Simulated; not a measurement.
Relaxing manganese (omega (AlB2-type))

These are results of an electronic-structure code, DFT, revPBE, plane waves (420 eV) with PAW, scalar-relativistic, not measurements. (PAW data from PBE, frozen cores regenerated.)

k-point mesh 9×9×13, Fermi-Dirac smearing 0.05 eV, starting moments 3.00 ×3 μB. Cell and atoms relax.

Starting structure:

```yaml
crystal:
  lattice:
    - [4.0493320461, 0.0, 0.0]
    - [-2.024666023, 3.5068244202, 0.0]
    - [0.0, 0.0, 2.4822405442]
  atoms:
    - { symbol: Mn, position: [0.0, 0.0, 0.0], spin: 3.0 }
    - { symbol: Mn, position: [0.3333333333, 0.6666666667, 0.5], spin: 3.0 }
    - { symbol: Mn, position: [0.6666666667, 0.3333333333, 0.5], spin: 3.0 }
hamiltonian:
  xc: revpbe
  pseudopotentials:
    kind: paw
    paw:
      Mn: "pseudopotentials/Mn.paw"
basis:
  ecutwfc: 420
  fft_grid_basis: typed
kpoints:
  mp_grid: { grid: [9, 9, 13], shift: [0, 0, 0] }
magnetization:
  spin_polarized: true
scf:
  occupations: { method: fermi_dirac, width: 0.05 }
relax:
  max_steps: 60
  f_tol: 0.01
  cell: {}
```

Q: The pressure at the start is -9.7 GPa. By how much does the volume change?

A: From 11.75 to 10.94 Å³ per atom, -6.9 %. The final cell has a = 3.922 Å, c = 2.464 Å (c/a = 0.628).

Q: How much energy does the relaxation gain?

A: 31.1 meV per atom.

Q: Which magnetic state does it end in?

A: non-magnetic.

Run time: the revPBE relaxation behind this (3 atoms in its input) took 2.3 min (wall time) on 2 threads (processor not recorded). The program was a development build.
